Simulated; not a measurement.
**2 trial structures of MgI2**

2 cells of MgI2 were relaxed with r2SCAN in a PAW code. No spin polarisation and no zero-point or thermal terms; whether a cell exists isn't addressed.

1T monolayer:
```
Mg I
1.0
     4.18881    0.00000    0.00000
    -2.09440    3.62761    0.00000
     0.00000    0.00000   30.41472
Mg I
1 2
Direct
  0.00000 0.00000 0.29591
  0.33333 0.66667 0.35066
  0.66667 0.33333 0.24116
```
Two periodic directions, a and b.

2H monolayer:
```cif
data_structure
_symmetry_space_group_name_H-M 'P 1'
_symmetry_Int_Tables_number 1
_cell_length_a 4.0860
_cell_length_b 4.0860
_cell_length_c 30.9077
_cell_angle_alpha 90.000
_cell_angle_beta 90.000
_cell_angle_gamma 120.000
_cell_volume 446.89
loop_
_atom_site_label
_atom_site_type_symbol
_atom_site_fract_x
_atom_site_fract_y
_atom_site_fract_z
_atom_site_occupancy
Mg1 Mg 0.33333 0.66667 0.29119 1
I1 I 0.66667 0.33333 0.35075 1
I2 I 0.66667 0.33333 0.23163 1
```
The sheet repeats along a and b alone.

Energies are counted from the lowest cell, each relaxed with the functional named (k spacing about 0.3 1/Å); gaps are on the r2SCAN cells (d direct, i indirect).
```tsv
structure	a (Å)	thickness (Å)	E, r2SCAN (meV/atom)	E, PBEsol (meV/atom)	E, LDA (meV/atom)	E, PBE (meV/atom)	gap, PBE (eV)	gap, r2SCAN (eV)	gap, HSE06 (eV)	gap, PBE0 (eV)
1T monolayer	4.189	3.33	0	0	0	0	3.67 i (Γ → M)	4.30 i (Γ → M)	4.63 i (Γ → M)	5.34 i (Γ → M)
2H monolayer	4.086	3.68	178	157	161	158	2.98 i (Γ → M)	3.56 i (Γ → M)	3.88 i (Γ → M)	4.59 i (Γ → M)
```

Among these cells the lowest with r2SCAN is 1T monolayer, 178 meV an atom below the next, 2H monolayer. Other structures, not computed here, could lie lower. PBEsol, LDA, PBE agree on the lowest cell.

Against 1T monolayer (HSE06 gap 4.63 eV): 2H monolayer -0.75 eV at -4.8 % area.

No spin-orbit coupling is included; it can move band edges with weight on the heavy atoms by tenths of an eV.

The meshes of the hybrids are coarse, so their gaps aren't converged to the digits shown.

Time and hardware: 16 timed runs behind this (inputs of 3 atoms) took 8.5 to 51 s of wall time each (median 21 s), on 2 threads of AMD EPYC 7R13 (Zen 3), plus one NVIDIA H100 GPU for 12 of the runs. Among them: PBE band structure (2 runs), 10 to 12 s each on 2 threads; r2SCAN single point (2 runs), 19 to 22 s each on 2 threads; PBEsol relaxation (2 runs), 8.5 to 41 s each on one NVIDIA H100 GPU, with 2 threads; PBE0 single point (2 runs), 36 to 51 s each on one NVIDIA H100 GPU, with 2 threads. This isn't a like-for-like benchmark. The hosts were shared, so the times are rough. The program was a development build.
